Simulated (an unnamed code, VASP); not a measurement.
**Two plane-wave programs on Al**

```xyz
24
Lattice="5.7276 0.0000 0.0000 0.0000 8.5913 0.0000 0.0000 0.0000 19.0750" Properties=species:S:1:pos:R:3 pbc="T T T"
Al    1.4319    1.4319    1.0000
Al    4.2957    1.4319    1.0000
Al    1.4319    4.2957    1.0000
Al    4.2957    4.2957    1.0000
Al    1.4319    7.1595    1.0000
Al    4.2957    7.1595    1.0000
Al    0.0000    0.0000    2.9777
Al    2.8638    0.0000    2.9777
Al    0.0000    2.8638    2.9777
Al    2.8638    2.8638    2.9777
Al    0.0000    5.7276    2.9777
Al    2.8638    5.7276    2.9777
Al    1.4319    1.4319    5.0420
Al    4.2957    1.4319    5.0420
Al    1.4319    4.2957    5.0420
Al    4.2957    4.2957    5.0420
Al    1.4319    7.1595    5.0420
Al    4.2957    7.1595    5.0420
Al    0.0000    0.0000    7.0193
Al    2.8638    0.0000    7.0193
Al    0.0000    2.8638    7.0193
Al    2.8638    2.8638    7.0193
Al    0.0000    5.7276    7.0193
Al    2.8638    5.7276    7.0193
```

Alike in both runs: functional PBE; k mesh 3 × 2 × 1; occupations fermi-dirac, width 0.05 eV; no spin polarisation.

The unnamed code relaxed the structure, and its values are those at the end. VASP's run is a single point on that final structure, the one shown.

```csv
,VASP,unnamed code
version,VASP 6.6.1,unnamed code
potentials or method,"VASP PAW PBE potentials, release 64 (Al)","scalar-relativistic, plane waves, PAW"
plane-wave cutoff (eV),520,420
valence electrons in the cell,72,72
```

```csv
,VASP,unnamed code,unnamed code less VASP
rms of the force components (eV/Å),0.005,0.005,-0.0001
```

The unnamed code warned: «symmetry_narrowed_by_constraints».

Caveats: the k mesh is coarse (spacing up to 0.37 Å⁻¹), so the values aren't converged.

Time and hardware:

|  | unnamed code | VASP |
| --- | --- | --- |
| wall time | 24 s | not given |
| run on | 2 threads | 1 core |
| processor | not recorded | Intel Xeon Platinum 8488C (Sapphire Rapids) |
| launch command | `dft run input.yaml --threads 2 --pin off --max-ram 5120MiB --backend cpu --events-out ev --progress --plain --runs-dir out` | `mpirun -np 1 vasp_std > vasp.out` |

Each run was timed once on a host shared with other jobs, which can slow it. The unnamed code's time covers its whole relaxation, of 3 steps. The unnamed code was a development build.
